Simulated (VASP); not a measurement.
# GaN: relaxation by Newton steps on RPA forces

GaN, P1 (no. 1), 2 atoms in the cell. PBE, RPA forces; PAW potentials Ga_d_GW, N_GW (PBE set).

DAMP_NEWTON: 0.8.

## Input

INCAR:
```
SYSTEM = GaN
ALGO = RPAR ; DAMP_NEWTON = 0.8
EDIFF = 1E-8 ; ENCUT = 500
GGA = PE ; ISIF = 0
ISMEAR = 0 ; LASPH = .TRUE.
LCHARG = .FALSE. ; LFOCKSTD = .TRUE.
LREAL = .FALSE. ; LRPAFORCE = .TRUE.
LWAVE = .FALSE. ; MAXMEM = 3500
NOMEGA = 8 ; PREC = Accurate
PRECFOCK = Normal ; SIGMA = 0.05
```

KPOINTS:
```
k-points
0
Gamma
  2 2 2
```

POSCAR.step1:
```
GaN
1.0
    0.0000000000      2.2535006075      2.2535006075
    2.2535006075      0.0000000000      2.2535006075
    2.2535006075      2.2535006075      0.0000000000
Ga N
1 1
Direct
    0.0191000000      0.0012910000     -0.0313780000
    0.2431570000      0.2403280000      0.2306880000
```

Commands (each step's output is kept before the next begins):
```
cat potpaw_PBE.64/Ga_d_GW/POTCAR potpaw_PBE.64/N_GW/POTCAR > POTCAR
cp POSCAR.step1 POSCAR
mpirun -np 4 vasp_std > vasp.out
cp CONTCAR POSCAR
rm WAVECAR CHG
mpirun -np 4 vasp_std > vasp.out
cp CONTCAR POSCAR
rm WAVECAR CHG
mpirun -np 4 vasp_std > vasp.out
cp CONTCAR POSCAR
rm WAVECAR CHG
mpirun -np 4 vasp_std > vasp.out
```

## Result

Largest RPA force by step (eV/Å):

| Step | Force |
|---|---|
| 1 | 1.208 |
| 2 | 0.193 |
| 3 | 0.029 |
| 4 | 0.006 |

VASP 6.6.1 took 966 s on 4 cores (Intel Xeon Platinum 8375C @ 2.90GHz (Ice Lake)), a shared host.
